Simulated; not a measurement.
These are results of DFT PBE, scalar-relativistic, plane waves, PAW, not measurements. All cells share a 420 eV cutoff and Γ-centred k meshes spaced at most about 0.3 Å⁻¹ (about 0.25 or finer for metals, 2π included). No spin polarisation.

Each guess is relaxed in cell and atoms at zero pressure, on a coarse mesh first where it starts far from rest and then on a converged one. The steps can't lower the symmetry of the start, but it can rise. Energies are static (0 K, no zero-point motion).

Two unrelaxed guesses for In₂GeO₃:

A.

Space group P4/mmm (No. 123). a = 4.411 Å, b = 4.411 Å, c = 4.903 Å, α = 90.00°, β = 90.00°, γ = 90.00°
| atom | site | symmetry | x | y | z |
| --- | --- | --- | --- | --- | --- |
| In | 2e | mmm. | 0.0000 | 0.5000 | 0.5000 |
| Ge | 1d | 4/mmm | 0.5000 | 0.5000 | 0.5000 |
| O | 2g | 4mm | 0.0000 | 0.0000 | 0.7115 |
| O | 1c | 4/mmm | 0.5000 | 0.5000 | 0.0000 |

B.

Space group P4/mmm (No. 123). a = 4.222 Å, b = 4.222 Å, c = 6.069 Å, α = 90.00°, β = 90.00°, γ = 90.00°
```tsv
atom	site	symmetry	x	y	z
In	2f	mmm.	0.0000	0.5000	0.0000
Ge	1a	4/mmm	0.0000	0.0000	0.0000
O	2e	mmm.	0.0000	0.5000	0.5000
O	1d	4/mmm	0.5000	0.5000	0.5000
```

Question: Which guess leads to the lower structure, and by how much?

Answer: A ends lower, by 0.47 eV/atom. A: P4/mmm at 15.9 Å³/atom → P4/mmm at 18.9 Å³/atom; B: P4/mmm at 18.0 Å³/atom → P4/mmm at 19.6 Å³/atom. The shortest distance is 1.42 Å (O–O) in the end of A and 2.03 Å (In–O) in the end of B. The end of A holds O–O pairs (shortest 1.42 Å, as in peroxide); in the end of B the shortest O–O distance is 2.69 Å. End of A. Conventional cell: a = 5.396 Å, c = 3.897 Å. In has 2 Ge at 2.70 Å and 4 O at 2.79 Å; Ge is surrounded by 2 O at 1.95 Å and 4 In at 2.70 Å; O on a site of symmetry 4mm is surrounded by 1 O at 1.42 Å, 1 O at 2.48 Å and 4 In at 2.79 Å; 1 more site not described. End of B. Conventional cell: a = 5.384 Å, c = 4.051 Å. Around In lie 2 O at 2.03 Å and 2 Ge at 2.69 Å; Ge is surrounded by 4 In at 2.69 Å; O on a site of symmetry mmm is surrounded by 2 In at 2.03 Å and 2 O at 2.69 Å; 1 more site not described.

Ends held by symmetry can be saddle points. Neither end is the lowest form computed: that has space group Cmc2_1 (No. 36) and lies 1.02 eV/atom below the better end. O stands nearly free of neighbours here, and without spin polarisation the energy of such atoms comes out too high. Some types were kept out of the candidates beforehand, so the set may lack a known form.
